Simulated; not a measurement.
**MoSe2: a single-point run**

The task is a single-point run on MoSe2. The structure is shown as the input types it. The cell is built on a prototype (3R-MoS2 type) and needn't be the phase found in nature.

Computed with an electronic-structure code (density functional or hybrid calculation with the settings of its input, plane waves (as first typed), unless a step's input says otherwise).

1 further run of the same task is left out (for a known fault of the program).

### 1 Starting point

The structure is trigonal, space group R3m (No. 160). The conventional cell has a = 3.308 Å, b = 3.308 Å, c = 19.599 Å, α = 90.00°, β = 90.00°, γ = 120.00°. Mo (site symmetry 3m) is surrounded by 6 Se at 2.53 Å. Se (site symmetry 3m) is surrounded by 3 Mo at 2.53 Å.

Coordinates:

```xyz
3
Lattice="1.6542 0.9550 6.5331 -1.6542 0.9550 6.5331 0.0000 -1.9101 6.5331" Properties=species:S:1:pos:R:3 pbc="T T T"
Mo    0.0000    0.0000   -0.0004
Se    0.0000    0.0000    8.1892
Se    0.0000    0.0000    4.8775
```

### 2 Input and run

The input, input.yaml:

```yaml
crystal:
  lattice:
    - [1.6541560066, 0.9550274157, 6.5331238605]
    - [-1.6541560066, 0.9550274157, 6.5331238605]
    - [0.0, -1.9100548314, 6.5331238605]
  atoms:
    - { symbol: Mo, position: [-2.18107e-05, -2.18107e-05, -2.18107e-05] }
    - { symbol: Se, position: [0.4178292491, 0.4178292491, 0.4178292491] }
    - { symbol: Se, position: [0.2488592284, 0.2488592284, 0.2488592284] }
kpoints:
  mp_grid: { grid: [6, 6, 6] }
hamiltonian:
  xc: pbe
scf:
  occupations: { method: fixed }
  n_extra_bands: 4
  max_iter: 79
output:
  forces: true
  stress: true
  eigenvalues: true
basis:
  ecutwfc: 120
```

Launch:

```bash
$ dft run input.yaml --threads 4 --pin off --max-ram 3686MiB --backend cpu --events-out ev --progress --plain --runs-dir out
```

**Question.** How will this run end, and is anything wrong with its input?

The run converged and reported no error, with warnings (cutoff below recommended). It gives a pressure of -25 GPa, which is large.

The suspect setting: basis.ecutwfc is 120. With so few plane waves the basis is incomplete by a wide margin. The potentials' recommended cutoff is 420 eV.

Run again and compare: delete basis.ecutwfc (the default then holds).

Of two timed runs behind this (inputs of 3 atoms), the shorter needed 1.1 s of wall time and the longer 2.5 s, on 4 threads of Arm Neoverse N1. For example: PBE single point, 2.5 s. The hosts were shared with other jobs. The program was a development build.
